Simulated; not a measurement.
# ThSiO4 (zircon): other levels of theory at one geometry, part 2 of 2

Aim: keep the cell of ThSiO4 (zircon) fixed and change the level of theory, to see how the gap and the pressure move.

DFT at several levels, plane waves, PAW.

## (3) r²SCAN

The input, input.yaml:

```yaml
crystal:
  lattice:
    - [-3.5983517593, 3.5983517593, 3.1758142811]
    - [3.5983517593, -3.5983517593, 3.1758142811]
    - [3.5983517593, 3.5983517593, -3.1758142811]
  atoms:
    - { symbol: Si, position: [0.5, 0.5, 0.0] }
    - { symbol: Si, position: [0.25, 0.75, 0.5] }
    - { symbol: Th, position: [0.75, 0.25, 0.5] }
    - { symbol: Th, position: [0.0, 0.0, 0.0] }
    - { symbol: O, position: [0.1570648904, 0.333406547, 0.8236583434] }
    - { symbol: O, position: [0.5929351096, 0.916593453, 0.6763416566] }
    - { symbol: O, position: [0.2402517964, 0.916593453, 0.3236583434] }
    - { symbol: O, position: [0.5097482036, 0.333406547, 0.1763416566] }
    - { symbol: O, position: [0.666593453, 0.8429351096, 0.1763416566] }
    - { symbol: O, position: [0.083406547, 0.7597482036, 0.6763416566] }
    - { symbol: O, position: [0.083406547, 0.4070648904, 0.3236583434] }
    - { symbol: O, position: [0.666593453, 0.4902517964, 0.8236583434] }
basis:
  ecutwfc: 500
  ecutrho_ratio: 4
kpoints:
  mp_grid: { grid: [4, 4, 4] }
hamiltonian:
  xc: r2scan
scf:
  occupations: { method: gaussian, width: 0.05 }
output:
  forces: true
  stress: true
  eigenvalues: true
  populations: true
  hubbard: { sites: [{ species: Th, l: f }] }
```

The program printed:

```text
Warning: RAYON_NUM_THREADS=8 ignored (pool sized by the plan → 8); use --threads N
Th: projections on atomic orbitals take those of the free atom [Xe 4f14 5d10] 5f0 6s2 6p6 6d2 7s2, of charge +0.00 (hamiltonian.pseudopotentials.projection_atoms); the dataset's partial waves leave at most 9.8e-5 of an orbital's norm unspanned inside its sphere
Engine: dft, x86_64-unknown-linux-gnu
Pseudopotentials: kind: paw
Pseudopotential: Si, paw, valence charge 4, recommended cutoff 500 eV (meta_gga), Si.paw
Pseudopotential: Th, paw, valence charge 12, recommended cutoff 500 eV (meta_gga), Th.paw
Pseudopotential: O, paw, valence charge 6, recommended cutoff 500 eV (meta_gga), O.paw
Functional definition: r2SCAN
  parameter k0 = 0.174
  parameter k1 = 0.065
  parameter a1 = 4.9479
  exchange = r2scan_x(k0 = k0, k1 = k1, a1 = a1)
  correlation = r2scan_c
Crystal: 12 atoms, lattice volume = 164.483 Å³
Basis set: ecut = 500 eV, 4191 PW (Γ), exchange–correlation on 180×180×180 points (64 copies of the dense FFT grid, shifted against one another)
Bands: 52, of which v1, the nominal top of the filled ones, is band 40 counted from 1 (39 counted from 0)
Symmetry: 16 space group operations
Space group: I41/amd (ITA 141), of the structure as read, at distance tolerance 5.5e-5 Å
k-points: 13 of 64
Non-local potential: Si, projectors of the file, l = 0: 2, l = 1: 2, l = 2: 2
Non-local potential: Th, projectors of the file, l = 0: 3, l = 1: 2, l = 2: 2, l = 3: 3
Non-local potential: O, projectors of the file, l = 0: 2, l = 1: 2, l = 2: 1
PAW form: soft (Blöchl's): semilocal exchange-correlation on the pseudo side does not see the compensation charge
PAW frozen core: Si, regenerated for the run's functional (the file was generated under x = pbe(κ = 0.804, μ = 0.2195149727645171), c = pbe(β = 0.06672455060314922))
PAW frozen core: Th, regenerated for the run's functional (the file was generated under x = pbe(κ = 0.804, μ = 0.2195149727645171), c = pbe(β = 0.06672455060314922))
PAW frozen core: O, regenerated for the run's functional (the file was generated under x = pbe(κ = 0.804, μ = 0.2195149727645171), c = pbe(β = 0.06672455060314922))
PAW one-centre angular grid: Si, 302 points (default); XC on 160 Gauss nodes
PAW one-centre angular grid: Th, 974 points (default); XC on 160 Gauss nodes
PAW one-centre angular grid: O, 302 points (default); XC on 160 Gauss nodes
Initial density: superposition of atomic densities (neutral atoms: chi_scale 0, normalization atom), corrected by the library's trained network
Initial wavefunctions: pseudopotential atomic-orbital guess
Functional: x = r2scan, c = r2scan; τ floored in thin density (d = 2e-4 eV/Å³)
SCF iter   1: F=—  HF=-32338.281427 eV  |F-HF|=—  |Δ(HF+E_count)|=         —  Δρ=1.08e-2  dr2=2.47e-1  dr2_τ=7.87e-1  ethr=1.77e-3  ⟨swp⟩=6.9  Hψ=2882  notcnv=0
preconditioner: auto → Resta (q_TF=auto, 2.419 Å⁻¹)  ε∞=4.1  [insulator: Δε(μ)=5.835 eV  Ē_g=14.281 eV  σ=0.050 eV  W_gap=1.00  n_scr=42 (ndim 8)  ℏωp=25.2 eV  f_vac=0.036  D(μ)=0.00/eV (n_scr^D=0)  ε∞_Penn≈4.1]
SCF iter   2: F=—  HF=-32338.592383 eV  |F-HF|=—  |Δ(HF+E_count)|=   3.11e-1  Δρ=5.51e-3  dr2=3.21e-2  dr2_τ=6.62e-3  ethr=3.09e-4  ⟨swp⟩=3.0  Hψ=1389  notcnv=0  defer=83
SCF iter   3: F=—  HF=-32338.590272 eV  |F-HF|=—  |Δ(HF+E_count)|=   2.11e-3  Δρ=2.06e-3  dr2=5.17e-3  dr2_τ=4.49e-4  ethr=4.01e-5  ⟨swp⟩=2.4  Hψ=1098  notcnv=0  defer=83
SCF iter   4: F=—  HF=-32338.590130 eV  |F-HF|=—  |Δ(HF+E_count)|=   1.41e-4  Δρ=3.40e-4  dr2=1.62e-4  dr2_τ=1.68e-5  ethr=6.46e-6  ⟨swp⟩=2.0  Hψ=996  notcnv=0  defer=83
SCF iter   5: F=—  HF=-32338.590174 eV  |F-HF|=—  |Δ(HF+E_count)|=   4.38e-5  Δρ=8.56e-5  dr2=1.58e-5  dr2_τ=6.58e-7  ethr=2.02e-7  ⟨swp⟩=2.0  Hψ=1108  notcnv=0  defer=83
SCF iter   6: F=—  HF=-32338.590124 eV  |F-HF|=—  |Δ(HF+E_count)|=   5.00e-5  Δρ=3.19e-5  dr2=1.96e-6  dr2_τ=8.56e-8  ethr=1.97e-8  ⟨swp⟩=2.0  Hψ=1155  notcnv=0  defer=83
SCF iter   7: F=-32338.590124 eV  HF=-32338.590124 eV  |F-HF|=1.18e-8  |Δ(HF+E_count)|=   2.30e-8  Δρ=4.91e-6  dr2=4.86e-8  dr2_τ=2.31e-9  ethr=1.25e-10  ⟨swp⟩=10.5  Hψ=3637  notcnv=0
SCF 1 converged in 7 iterations: F = -32338.590124 eV  dr2 = 4.86e-8
SCF converged after 7 iterations
Free energy (F): -32338.590124 eV
Harris-Foulkes:  -32338.590124 eV  (|F-HF|=1.18e-8)
Internal energy: -32338.590124 eV  (E = F + TS)
E sigma→0 (E₀):  -32338.590124 eV
Fermi energy:    9.827746 eV
--- Per-component energies (eV) ---
  E_band       = -168.844373
  E_kinetic    = 1967.909564
  E_local      = -3935.520164  (includes V_loc(G=0)·N_el)
  E_nonlocal   = 733.284001
  E_hartree    = 1361.559089
  E_xc         = -1445.594219
  E_vxc        = -1350.778692  (∫ρ·V_xc dr)
  E_paw        = -26469.477813  (= ΣΔE_a)
  E_vpaw       = -387.161293  (= ΣTr[D̂ρ^β])
  E_aug_tail   = 0.008364  (compensation charges beyond the density's cutoff)
  E_vtau       = 80.285170  (kinetic-family band-sum trace: ∫τ·v_τ [+ j·A + Jᵃ·Aᵃ] dr)
  E_ewald      = -4550.646151
  E_core_change = -0.112795  (= ΣΔE_core)
  E_smearing   = -0.000000  (= −TS)
  E_closure    = 0.000000  (closes the sum)
  Σ components = -32338.590124   (vs F -32338.590124, Δ=0.00e0)
--- Forces (eV/Å), atoms counted from 1 ---
  atom   1  Si    -0.00000000    -0.00000000     0.00000000
  atom   2  Si     0.00000000     0.00000000     0.00000000
  atom   3  Th    -0.00000000     0.00000000     0.00000000
  atom   4  Th     0.00000000     0.00000000     0.00000000
  atom   5  O      0.00000000     0.33011216     0.26849062
  atom   6  O      0.00000000    -0.33011216    -0.26849062
  atom   7  O     -0.00000000     0.33011216    -0.26849062
  atom   8  O     -0.00000000    -0.33011216     0.26849062
  atom   9  O     -0.33011216    -0.00000000    -0.26849062
  atom  10  O     -0.33011216     0.00000000     0.26849062
  atom  11  O      0.33011216    -0.00000000     0.26849062
  atom  12  O      0.33011216    -0.00000000    -0.26849062
  max |Σ_I F_I| component: 1.09e-16 eV/Å
--- Stress (GPa, compression-positive) ---
       -3.303098       0.000000      -0.000000
        0.000000      -3.303098       0.000000
        0.000000       0.000000      -3.709771
  P = ⅓ Tr σ = -3.4387 GPa (-34.387 kbar)
--- Band table (eV; the first three rows and the last of 13) ---
  k-point 0: bands = ["-30.4158", "-30.3369", "-12.0566", "-11.8862", "-11.7649", "-11.6420", "-11.6420", "-11.3443", "-10.7137", "-10.7137", "-7.6687", "-7.6687", "-7.6614", "-6.7890", "-6.7890", "-6.4807", "0.4978", "1.3254", "2.1808", "2.7686", "2.9330", "2.9330", "3.8197", "3.8984", "3.9347", "3.9347", "4.3383", "5.2141", "5.2141", "5.6517", "5.6650", "5.6650", "6.2132", "6.2833", "6.2833", "6.4238", "6.4674", "6.7779", "6.7779", "6.9815", "12.6159", "12.8430", "12.9153", "13.1799", "13.1799", "13.2924", "13.2924", "13.5362", "13.5362", "13.5379", "13.5785", "13.6833"]
  k-point 1: bands = ["-30.4043", "-30.3485", "-12.1673", "-12.1033", "-11.9937", "-11.6239", "-11.3071", "-11.1363", "-10.5715", "-10.5689", "-8.0399", "-7.7604", "-7.1576", "-7.0917", "-7.0814", "-6.4519", "0.9697", "1.6288", "2.5394", "2.5642", "2.8095", "3.6099", "3.6106", "3.6576", "4.0544", "4.2188", "4.3358", "4.8620", "4.9323", "5.4546", "5.5828", "5.9340", "6.0978", "6.1957", "6.2197", "6.3644", "6.3995", "6.4176", "6.4876", "6.8209", "12.7751", "12.9002", "12.9682", "13.1368", "13.2039", "13.2751", "13.3001", "13.4063", "13.4369", "13.5066", "13.6135", "13.6519"]
  k-point 2: bands = ["-30.3764", "-30.3764", "-12.2503", "-12.2503", "-11.9239", "-11.9239", "-10.7994", "-10.7994", "-10.6345", "-10.6345", "-7.7712", "-7.7712", "-7.6111", "-7.6111", "-6.6498", "-6.6498", "1.7960", "1.7960", "2.8488", "2.8488", "2.9308", "2.9308", "3.5724", "3.5724", "4.1476", "4.1476", "4.7774", "4.7774", "5.1307", "5.1307", "5.5318", "5.5318", "6.0403", "6.0403", "6.1033", "6.1033", "6.3017", "6.3017", "6.5014", "6.5014", "13.0214", "13.0214", "13.0405", "13.0405", "13.2285", "13.2285", "13.2356", "13.2356", "13.4688", "13.4688", "13.5254", "13.5254"]
  k-point 12: bands = ["-30.3763", "-30.3763", "-12.0167", "-12.0167", "-11.7105", "-11.7105", "-11.5335", "-11.5335", "-10.6631", "-10.6631", "-7.6005", "-7.6005", "-7.0444", "-7.0444", "-6.8159", "-6.8159", "0.7223", "0.7223", "2.6671", "2.6671", "3.0481", "3.0481", "3.7586", "3.7586", "4.1110", "4.1110", "5.3275", "5.3275", "5.6528", "5.6528", "5.8122", "5.8122", "5.8462", "5.8462", "5.8895", "5.8895", "5.9742", "5.9742", "6.8277", "6.8277", "12.8110", "12.8110", "12.8358", "12.8358", "13.2640", "13.2640", "13.3922", "13.3922", "13.5147", "13.5147", "13.7846", "13.7846"]
--- Löwdin populations: 12 sites ---
  site symbol       q [e]
     0     Si      2.2783
     1     Si      2.2783
     2     Th     10.6120
     3     Th     10.6120
     4      O      6.7043
     5      O      6.7043
     6      O      6.7043
     7      O      6.7043
     8      O      6.7043
     9      O      6.7043
    10      O      6.7043
    11      O      6.7043
  spilling = 0.007313 (of n_electrons = 80.000000)
--- Occupation matrices: 2 shells (Löwdin-built; ε = 2.00e-2, provisional) ---
  Th2 f_5F: site group D2d (-42m)
  Th2 f_5F -      Tr n = 0.3132  λ = 0.025 0.036 0.042 0.042 0.050 0.059 0.059  [7× z3 0.14 E(0.57)]
  Th3 f_5F: site group D2d (-42m)
  Th3 f_5F -      Tr n = 0.3132  λ = 0.025 0.036 0.042 0.042 0.050 0.059 0.059  [7× z3 0.14 E(0.57)]
  Tr n, λ and their labels are of the run-group-symmetrised matrices; stabiliser: 32 of 32 elements of G0×{1,Θ} (closed), max defect 1.9e-16 at τ = 4.2e-3
```

Run time: 2.4 s. Hardware: 8 threads of an x86-64 CPU, shared host; peak memory 1.4 GiB.

In short: volume 13.707 Å³/atom, pressure -3.44 GPa, gap on the mesh 5.58 eV.

## (4) PBEsol

input.yaml: that of step 3 with these lines changed.

```diff
@@ -19,3 +19,3 @@
 basis:
-  ecutwfc: 500
+  ecutwfc: 420
   ecutrho_ratio: 4
@@ -24,3 +24,3 @@
 hamiltonian:
-  xc: r2scan
+  xc: pbesol
 scf:
```

The program printed, cut to the lines that bear on the results:

```text
Warning: RAYON_NUM_THREADS=8 ignored (pool sized by the plan → 8); use --threads N
Th: projections on atomic orbitals take those of the free atom [Xe 4f14 5d10] 5f0 6s2 6p6 6d2 7s2, of charge +0.00 (hamiltonian.pseudopotentials.projection_atoms); the dataset's partial waves leave at most 9.8e-5 of an orbital's norm unspanned inside its sphere
[...]
[... 1 set-up line as earlier in the session ...]
Pseudopotential: Si, paw, valence charge 4, recommended cutoff 420 eV (normal), Si.paw
Pseudopotential: Th, paw, valence charge 12, recommended cutoff 420 eV (normal), Th.paw
Pseudopotential: O, paw, valence charge 6, recommended cutoff 420 eV (normal), O.paw
Functional definition: PBEsol
[...]
Crystal: 12 atoms, lattice volume = 164.483 Å³
Basis set: ecut = 420 eV, 3155 PW (Γ), exchange–correlation on 90×90×90 points (8 copies of the dense FFT grid, shifted against one another)
[...]
       -0.000000      -4.249274       0.000000
       -0.000000      -0.000000      -5.124980
  P = ⅓ Tr σ = -4.5412 GPa (-45.412 kbar)
--- Band table (eV; the first three rows and the last of 13) ---
[...]
--- Löwdin populations: 12 sites ---
  site symbol       q [e]
     0     Si      2.3634
     1     Si      2.3634
     2     Th     10.7677
     3     Th     10.7677
     4      O      6.6441
     5      O      6.6441
     6      O      6.6441
     7      O      6.6441
     8      O      6.6441
     9      O      6.6441
    10      O      6.6441
    11      O      6.6441
  spilling = 0.007313 (of n_electrons = 80.000000)
--- Occupation matrices: 2 shells (Löwdin-built; ε = 2.00e-2, provisional) ---
  Th2 f_5F: site group D2d (-42m)
  Th2 f_5F -      Tr n = 0.3362  λ = 0.027 0.038 0.045 0.045 0.053 0.063 0.063  [7× z3 0.14 E(0.57)]
  Th3 f_5F: site group D2d (-42m)
  Th3 f_5F -      Tr n = 0.3362  λ = 0.027 0.038 0.045 0.045 0.053 0.063 0.063  [7× z3 0.14 E(0.57)]
  Tr n, λ and their labels are of the run-group-symmetrised matrices; stabiliser: 32 of 32 elements of G0×{1,Θ} (closed), max defect 2.0e-16 at τ = 4.2e-3
```

It took 1.3 s on 8 threads of an x86-64 CPU, shared host; peak memory 0.93 GiB.

In short: volume 13.707 Å³/atom, pressure -4.54 GPa, mesh gap 4.85 eV.

## (5) LDA

input.yaml: that of step 4 with these lines changed.

```diff
@@ -24,3 +24,3 @@
 hamiltonian:
-  xc: pbesol
+  xc: lda
 scf:
```

The program printed, cut to the lines that bear on the results:

```text
Warning: RAYON_NUM_THREADS=8 ignored (pool sized by the plan → 8); use --threads N
Th: projections on atomic orbitals take those of the free atom [Xe 4f14 5d10] 5f0 6s2 6p6 6d2 7s2, of charge +0.00 (hamiltonian.pseudopotentials.projection_atoms); the dataset's partial waves leave at most 9.8e-5 of an orbital's norm unspanned inside its sphere
[...]
[... 4 set-up lines as earlier in the session ...]
Functional definition: SPW92
[...]
Crystal: 12 atoms, lattice volume = 164.483 Å³
Basis set: ecut = 420 eV, 3155 PW (Γ)
Bands: 52, of which v1, the nominal top of the filled ones, is band 40 counted from 1 (39 counted from 0)
[... 1 set-up line as earlier in the session ...]
[...]
       -0.000000      -8.221458       0.000000
        0.000000      -0.000000      -9.511901
  P = ⅓ Tr σ = -8.6516 GPa (-86.516 kbar)
--- Band table (eV; the first three rows and the last of 13) ---
[...]
--- Löwdin populations: 12 sites ---
  site symbol       q [e]
     0     Si      2.3771
     1     Si      2.3771
     2     Th     10.7847
     3     Th     10.7847
     4      O      6.6363
     5      O      6.6363
     6      O      6.6363
     7      O      6.6363
     8      O      6.6363
     9      O      6.6363
    10      O      6.6363
    11      O      6.6363
  spilling = 0.007331 (of n_electrons = 80.000000)
--- Occupation matrices: 2 shells (Löwdin-built; ε = 2.00e-2, provisional) ---
  Th2 f_5F: site group D2d (-42m)
  Th2 f_5F -      Tr n = 0.3362  λ = 0.027 0.038 0.045 0.045 0.053 0.063 0.063  [7× z3 0.14 E(0.57)]
  Th3 f_5F: site group D2d (-42m)
  Th3 f_5F -      Tr n = 0.3362  λ = 0.027 0.038 0.045 0.045 0.053 0.063 0.063  [7× z3 0.14 E(0.57)]
  Tr n, λ and their labels are of the run-group-symmetrised matrices; stabiliser: 32 of 32 elements of G0×{1,Θ} (closed), max defect 2.1e-16 at τ = 4.2e-3
```

Wall time 1.4 s (8 threads of an x86-64 CPU, shared host); peak memory 0.9 GiB.

This gives: volume 13.707 Å³/atom, pressure -8.65 GPa, gap on the mesh 4.82 eV.

## (6) The ladder

What follows sums up all 2 parts.

| level | mesh | gap on the mesh (eV) | pressure (GPa) | time |
| --- | --- | --- | --- | --- |
| PBE | 4×4×4 | 4.92 | 0.0 | 3.8 s* |
| LDA | 4×4×4 | 4.82 | -8.7 | 1.4 s |
| PBEsol | 4×4×4 | 4.85 | -4.5 | 1.3 s |
| PBE+SOC | 4×4×4 | 4.95 | -0.1 | 7.3 s* |
| r²SCAN | 4×4×4 | 5.58 | -3.4 | 2.4 s |

Times are on 8 threads of an x86-64 CPU, shared host. * Includes bands or densities of states.

The pressure runs from -8.7 GPa (LDA) to 0.0 GPa (PBE); a negative pressure means that level wants a smaller cell, a positive one a larger cell. The gap is widest with r²SCAN (5.58 eV) and narrowest with LDA (4.82 eV). Spin–orbit coupling alone moves the gap by +0.02 eV. Total energies of different levels have different zeros and can't be compared.
